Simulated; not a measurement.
LaCuSe₂, a known structure type with other elements, at an estimated volume

```yaml
crystal:
  lattice:
    - [6.96892, 0.00000, 0.00000]
    - [0.00000, 7.69734, 0.00000]
    - [-1.10757, 0.00000, 7.20768]
  atoms:
    - { symbol: La, position: [0.80688, 0.05472, 0.19758] }
    - { symbol: La, position: [0.19312, 0.55472, 0.30242] }
    - { symbol: La, position: [0.19312, 0.94528, 0.80242] }
    - { symbol: La, position: [0.80688, 0.44528, 0.69758] }
    - { symbol: Se, position: [0.41470, 0.61840, 0.71940] }
    - { symbol: Se, position: [0.58530, 0.11840, 0.78060] }
    - { symbol: Se, position: [0.58530, 0.38160, 0.28060] }
    - { symbol: Se, position: [0.41470, 0.88160, 0.21940] }
    - { symbol: Cu, position: [0.41120, 0.15223, 0.43420] }
    - { symbol: Cu, position: [0.58880, 0.65223, 0.06580] }
    - { symbol: Cu, position: [0.58880, 0.84777, 0.56580] }
    - { symbol: Cu, position: [0.41120, 0.34777, 0.93420] }
    - { symbol: Se, position: [0.08730, 0.22810, 0.50150] }
    - { symbol: Se, position: [0.91270, 0.72810, 0.99850] }
    - { symbol: Se, position: [0.91270, 0.77190, 0.49850] }
    - { symbol: Se, position: [0.08730, 0.27190, 0.00150] }
```

Method: r2SCAN, no spin polarisation; PAW, plane waves to 500 eV, 4×4×4 Γ-centred mesh, fermi-dirac occupations (width 0.0535 eV), atoms fixed.

Stress: The pressure is -2.2 GPa (compression positive), so with the atoms held at these fractions the cell would first shrink. The principal stresses -2.8, -2.3, -1.5 GPa differ, so its shape would change too.
Electronic structure: The gap is 1.24 eV, direct at the points sampled. A semilocal functional usually gives too small a gap.
Charges: Bader charges in e: La +1.85, Cu +0.37, Se -1.16 to -1.06. In the mean La gives up most and Se takes most.
Formation energy: -1.53 eV an atom against the elements' usual phases (free molecules for gases, crystals otherwise, with no correction for O₂ or N₂), so it is bound against them; other compounds may still compete. Relaxing would lower it.

Origin: a known structure type with other elements, at an estimated volume, so it need not be a known compound. Caveats: f levels without a U or exact exchange are poorly placed.

Cost: the run behind this (16 atoms in its input) took 4.7 min (wall time) on one thread (processor not recorded). The program was a development build.
